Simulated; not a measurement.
## Structures of BTe: which is lowest?

Plane-wave DFT with scalar-relativistic PAW potentials, cutoff 420 eV, Γ-centred meshes chosen by cell and gap, Gaussian smearing with energies taken to zero width. Every cell was relaxed (cell and atoms) in a run of its own, within the symmetry of its start. Functional: PBE.

Relaxed structures (starts from databases or built by putting these elements on another compound's sites):
A. P6_3/mmc, 4 atoms in the computed cell, a = 3.540 Å, c = 6.236 Å; sites (symmetry × multiplicity) B -3m. × 2, Te -6m2 × 2; start: built
B. Fm-3m, 2 atoms in the computed cell, a = 5.093 Å; sites (symmetry × multiplicity) B m-3m × 4, Te m-3m × 4; start: built
C. Cmcm, 4 atoms in the computed cell, a = 3.495 Å, b = 14.322 Å, c = 3.495 Å; sites (symmetry × multiplicity) B m2m × 4, Te m2m × 4; start: built

Question: Rank them by energy. Could pressure change the order?

Answer:
| structure | group | E − E(lowest) (meV/atom) | V (Å³/atom) | gap on mesh (eV) |
| --- | --- | --- | --- | --- |
| C | Cmcm | 0.0 | 21.86 | 0.00 |
| B | Fm-3m | 87 | 16.52 | 0.00 |
| A | P6_3/mmc | 188 | 16.92 | 0.00 |

C is lowest, 87 meV/atom under B. B is denser by 5.35 Å³/atom, so pressure favours it: ΔE/ΔV, with ΔE in eV and 1 eV/Å³ = 160.2 GPa, gives about 2.6 GPa for equal enthalpy if both cells were rigid, a rough figure since the two compress differently. Without a dispersion term the weakly bound lowest cell is too large, so ΔV and this pressure are artefacts in part: a slight pressure closes the gap between layers first. Other structures may lie lower than all of these, and vibrations aren't counted.

Spin-orbit coupling is left out, which matters for the bands of heavy elements.

Time and hardware: 3 timed runs behind this (PBE cell relaxation; inputs of 2 to 4 atoms) took 19 to 65 s of wall time each, on one thread of Intel Xeon 6975P-C (Granite Rapids). Launch command: `dft run input.yaml --threads 1 --pin off --max-ram 2560MiB --backend cpu --events-out ev --progress --plain --runs-dir out`. The hosts were shared, so the times are rough. The program was a development build.
